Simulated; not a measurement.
Theory: DFT PBE, scalar-relativistic, plane waves, PAW. All cells share a 420 eV cutoff and Γ-centred k meshes spaced at most about 0.3 Å⁻¹ (about 0.25 or finer for metals, 2π included). No spin polarisation.

Each guess is relaxed in cell and atoms at zero pressure, on a coarse mesh first where it starts far from rest and then on a converged one. The steps can't lower the symmetry of the start, but it can rise. Energies are static (0 K, no zero-point motion).

Two unrelaxed guesses for Si3Sn:

A.

```yaml
crystal:
  lattice:
    - [2.96411, 0.00000, 0.00000]
    - [0.00000, 2.96411, 0.00000]
    - [0.00000, 0.00000, 8.38378]
  atoms:
    - { symbol: Si, position: [0.00000, 0.00000, 0.00000] }
    - { symbol: Si, position: [0.50000, 0.50000, 0.25000] }
    - { symbol: Si, position: [0.50000, 0.50000, 0.75000] }
    - { symbol: Sn, position: [0.00000, 0.00000, 0.50000] }
```

B.

```yaml
crystal:
  lattice:
    - [4.19189, 0.00000, 0.00000]
    - [0.00000, 4.19189, 0.00000]
    - [0.00000, 0.00000, 4.19189]
  atoms:
    - { symbol: Si, position: [0.50000, 0.00000, 0.50000] }
    - { symbol: Si, position: [0.00000, 0.50000, 0.50000] }
    - { symbol: Si, position: [0.50000, 0.50000, 0.00000] }
    - { symbol: Sn, position: [0.00000, 0.00000, 0.00000] }
```

Question: Where do they end, and which end is lower?

Answer: A ends lower, by 198 meV/atom. A: P4/mmm at 18.4 Å³/atom → P4/mmm at 18.3 Å³/atom; B: Pm-3m at 18.4 Å³/atom → Pm-3m (Cu3Au (L1_2) type) at 18.6 Å³/atom. Counting Si atoms around Sn (those within 1.25 times the shortest such distance or 1.15 times the sum of covalent radii; the shortest distance is added where it is long for a bond), the end of A has Sn 10 from 3.1 Å and the end of B has Sn 12 from 3.0 Å. End of A. Conventional cell: a = 3.284 Å, c = 6.777 Å. Si on a site of symmetry 4/mmm is surrounded by 8 Si at 2.64 Å, 4 Si at 3.28 Å and 2 Sn at 3.39 Å; Si on a site of symmetry 4mm has 5 Si at 2.52–2.64 Å, 4 Sn at 3.15 Å and 4 Si at 3.28 Å; around Sn lie 8 Si at 3.15 Å, 4 Sn at 3.28 Å and 2 Si at 3.39 Å. End of B. Conventional cell: a = 4.204 Å. Around Si lie 4 Sn at 2.97 Å and 8 Si at 2.97 Å; around Sn lie 12 Si at 2.97 Å.

Ends held by symmetry can be saddle points. Neither end is the lowest form computed: that has space group P4/nmm (No. 129) and lies 78 meV/atom below the better end. Even the lowest of the cells shown lies +0.43 eV/atom against the elements. Some candidate types were left out of the draw beforehand, so a known form may be missing.
